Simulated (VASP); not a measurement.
Write the native input for VASP 6.6.1 that does the following.

```
Task                   : relaxation of cell and atoms
Functional             : PBE
Potentials or basis    : VASP PAW PBE potentials, release 64 (Zn, Sn_d, N)
Cutoff                 : 520 eV
k mesh                 : 5 × 3 × 3
Occupations            : gaussian, width 0.15 eV
Spin                   : no spin polarisation
Further INCAR settings : PREC = Normal; ALGO = Fast; EDIFF = 0.0001; IBRION = 2; EDIFFG = -0.08; NSW = 24; ISIF = 3
```

The structure of Zn2SnN2 lies in POSCAR:

```
Zn2SnN2
1.0
    2.9536188100      0.0000000000      0.0000000000
    0.0000000000      4.8448430400      0.0000000000
    0.0000000000      0.0000000000      5.4359114700
Zn Sn N
2 1 2
Direct
    0.0000000000      0.2195630200      0.5000000000
    0.0000000000      0.7804369800      0.5000000000
    0.5000000000      0.5000000000      0.0000000000
    0.0000000000      0.5000000000      0.2043566800
    0.0000000000      0.5000000000      0.7956433200
```

The cell was built by a generator and needn't be a form met in nature.

These files were run (other wordings do the same):

INCAR

```
PREC = Normal
ENCUT = 520
EDIFF = 1E-4
ISMEAR = 0
SIGMA = 0.15
LREAL = F
LASPH = T
NELM = 60
ALGO = Fast
ISIF = 3
LWAVE = F
LCHARG = F
GGA = PE
IBRION = 2
NSW = 24
EDIFFG = -0.08
```

KPOINTS

```
Automatic mesh
0
Gamma
  5 3 3
```

Potentials or basis: VASP PAW PBE potentials, release 64 (Zn, Sn_d, N).

The run is started by

```console
$ cat potpaw_PBE.64/Zn/POTCAR potpaw_PBE.64/Sn_d/POTCAR potpaw_PBE.64/N/POTCAR > POTCAR
$ mpirun -np 1 vasp_std > vasp.out
```

It gave:

```yaml
Relaxed_volume: 19.24 Å³/atom
Relaxed_cell: a = 3.153 Å, b = 5.246 Å, c = 5.815 Å, α = 90.00°, β = 90.00°, γ = 90.00°
Space_group_after_relaxing_to_0.05_Å: Pmmm (No. 47)
Energy_gained_by_relaxing: 745.4 meV/atom
Ionic_steps: 20
Pressure_after_relaxing: 0.2 GPa
Largest_force_after_relaxing: 0.035 eV/Å
Band_gap_on_the_k_mesh: none (metal or under the smearing width)
```

Caveat: the k mesh is coarse (spacing up to 0.43 Å⁻¹), so the values aren't converged; the volume moved by over 15 % at a fixed basis, so the end points are rough; the relaxation stopped at a loose force limit of 0.08 eV/Å, so its end isn't a converged minimum.

Wall time 2.2 min on 1 thread of Intel(R) Xeon(R) Platinum 8559C (Emerald Rapids) (shared host), peak memory 0.16 GiB.
